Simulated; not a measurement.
# Structure optimisation: yttrium, beta-Sn type

Theory: DFT, PBEsol, plane waves (420 eV) with PAW, scalar-relativistic. The PAW files were generated under PBE, with cores re-solved for the functional.

k-point mesh 10×10×7, Fermi-Dirac smearing 0.1 eV, no spin polarisation. Cell and atoms relax.

Starting structure:

```yaml
crystal:
  lattice:
    - [-3.166246263, 3.166246263, 1.7287704596]
    - [3.166246263, -3.166246263, 1.7287704596]
    - [3.166246263, 3.166246263, -1.7287704596]
  atoms:
    - { symbol: "Y", position: [0.0, 0.0, 0.0] }
    - { symbol: "Y", position: [0.75, 0.25, 0.5] }
hamiltonian:
  xc: pbesol
  pseudopotentials:
    kind: paw
    paw:
      "Y": "pseudopotentials/Y.paw"
basis:
  ecutwfc: 420
  fft_grid_basis: typed
kpoints:
  mp_grid: { grid: [10, 10, 7], shift: [0, 0, 0] }
magnetization:
  spin_polarized: false
scf:
  occupations: { method: fermi_dirac, width: 0.1 }
relax:
  max_steps: 60
  f_tol: 0.01
  cell: {}
```

Problem. The pressure at the start is -3.1 GPa. By how much does the volume change?

Solution. From 34.66 to 31.39 Å³ per atom, -9.5 %. The final cell has a = 3.594 Å, c = 5.611 Å (c/a = 1.561).

The cell has left the beta-Sn structure type; it ends in P6_3/mmc.

Problem. How much energy does the relaxation gain?

Solution. 483.0 meV per atom.

The k-point mesh keeps fewer symmetry operations than the starting structure has, so the cell can leave it.

The PBEsol relaxation behind this (2 atoms in its input) took 95 s of wall time on 2 threads of Intel Xeon Platinum 8259CL (Skylake/Cascade Lake). The host was shared, so the time is rough. The program was a development build.
